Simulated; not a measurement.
GaBAs₂, ordered on the zincblende lattice (P-4m2) with 4 atoms a cell, relaxed with r2SCAN: 6 runs, each a construction of maximally localised Wannier functions. Space group P-4m2 (No. 115), tetragonal; a = 3.662 Å, c = 5.355 Å in the conventional setting, 17.95 Å³ an atom. B has 4 As at 2.16 Å; As has 2 B at 2.16 Å and 2 Ga at 2.39 Å; Ga has 4 As at 2.39 Å. Simulation only: spin-unpolarised, and no claim that this is the phase found in nature.

```xyz
4
Lattice="3.6616 0.0000 0.0000 0.0000 3.6616 0.0000 0.0000 0.0000 5.3548" Properties=species:S:1:pos:R:3 pbc="T T T"
B     0.0000    0.0000    0.0000
As    0.0000    1.8308    1.1458
Ga    1.8308    1.8308    2.6774
As    1.8308    0.0000    4.2090
```

Windows count from the top of the filled bands; a dash means that no such window was set (without an outer window there is no disentanglement). Rows marked drawn have settings drawn at random (some not listed).

```
functional  SCF mesh                                   trial orbitals  functions   mesh     window (eV)   frozen (eV)  settings  Ω total (Å²)  Ω invariant (Å²)  largest spread (Å²)  least projectability  interpolation miss of the model's filled bands (eV, to the nearest computed level)
       PBE     6×6×4                                       As s, As p          8  4×4×4               –             –    chosen         14.60             13.49                 1.92                  0.68                                                                               0.340
       PBE     6×6×4                                       As s, As p          8  6×6×4               –             –    chosen         15.73             14.65                 2.08                  0.66                                                                               0.136
    r2SCAN     6×6×4                                       As s, As p          8  4×4×4               –             –    chosen         14.34             13.24                 1.88                  0.69                                                                               0.318
     HSE06     4×4×4                                       As s, As p          8  4×4×4               –             –    chosen         13.76             12.69                 1.82                  0.70                                                                                   –
       PBE     6×6×4  As s, As p, B s, B p, Ga s, Ga p (plain search)         16  4×4×4  -26.0 to +16.5  -8.0 to +2.0     drawn         26.75             18.84                 2.42                  0.75                                                                               0.097
```

Q: Estimate from these rows what the further settings give.

| functional | SCF mesh | trial orbitals | functions | mesh | window (eV) | frozen (eV) | settings |
| --- | --- | --- | --- | --- | --- | --- | --- |
| PBE | 6×6×4 | As s, As p | 8 | 4×4×2 | – | – | chosen |

A:
```tsv
functional	SCF mesh	trial orbitals	functions	mesh	window (eV)	frozen (eV)	settings	Ω total (Å²)	Ω invariant (Å²)	largest spread (Å²)	least projectability	interpolation miss of the model's filled bands (eV, to the nearest computed level)
PBE	6×6×4	As s, As p	8	4×4×2	–	–	chosen	13.68	12.40	1.79	0.68	0.426
```

A dash in the last column means that the miss wasn't evaluated.

For As s, As p with PBE the spread goes 13.68 Å² (4×4×2), 14.60 Å² (4×4×4), 15.73 Å² (6×6×4): finite differences on a coarse mesh understate it.

The runs are scalar-relativistic, without spin-orbit coupling.

Time and hardware: 6 timed runs behind this (inputs of 4 atoms) took 3.3 to 74 s of wall time each (median 5.5 s), on 4 threads of Arm Neoverse V2. Launch command: `dft run input.yaml --threads 4 --pin off --max-ram 3686MiB --backend cpu --events-out ev --progress --plain --runs-dir out`. The hosts were shared with other jobs. The program was a development build.
